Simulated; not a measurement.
# Stability of a relaxed cell of CuAs$_{2}$Cl

Atoms and cell were relaxed at zero pressure (21.2 % in volume from the start). The relaxed cell:

```
Cl As Cu
1.0
     3.81989    0.00000    0.00000
     0.00000    3.81989    0.00000
     0.00000    0.00000   12.06254
Cl As Cu
2 4 2
Cartesian
  0.9550 0.9550 2.2694
  2.8649 2.8649 9.7931
  2.8649 0.9550 0.0000
  0.9550 2.8649 0.0000
  2.8649 2.8649 4.5787
  0.9550 0.9550 7.4839
  2.8649 0.9550 6.0313
  0.9550 2.8649 6.0313
```

Space group P4/nmm (No. 129); conventional cell a = 3.820 Å, b = 3.820 Å, c = 12.063 Å, α = 90.00°, β = 90.00°, γ = 90.00°.

Method: PBE, PAW datasets, plane waves to 420 eV, 8×8×4 Γ-centred mesh, fermi-dirac occupations of width 0.100 eV. Spin: none; no U, no spin-orbit coupling.

Task: What is its formation energy?

Result: 0.164 eV an atom at 0 K against the elements' lowest computed crystals and the free molecules of gases, with no empirical correction.

Task: Is it stable against splitting into other phases?

Result: Among the phases that we computed and relaxed alike, the lowest mixture with other formulas is 50 % As + 12 % Cu + 38 % CuCl$_{2}$ (shares of atoms). The cell lies 371 meV an atom above it, so it would gain by splitting into them.

The start was: a known structure type with other elements put in, at an estimated volume. An invented cell need not be a known compound.

Caveats: differences under 20 meV an atom lie within the error of meshes and cutoff; no moments were allowed, so a magnetic state may lie lower; the relaxation keeps the start's symmetry, so a distorted cell may lie lower; a metal without spin among anions, where moments or a distortion may lower the energy; no dispersion correction, which matters between weakly bound layers.

Time and hardware: the run behind this (8 atoms in its input) took 9.7 min (wall time) on 2 threads (processor not recorded). The command was `dft run input.yaml --threads 2 --pin off --max-ram 2560MiB --backend cpu --events-out ev --progress --plain --runs-dir out`. The program was a development build.
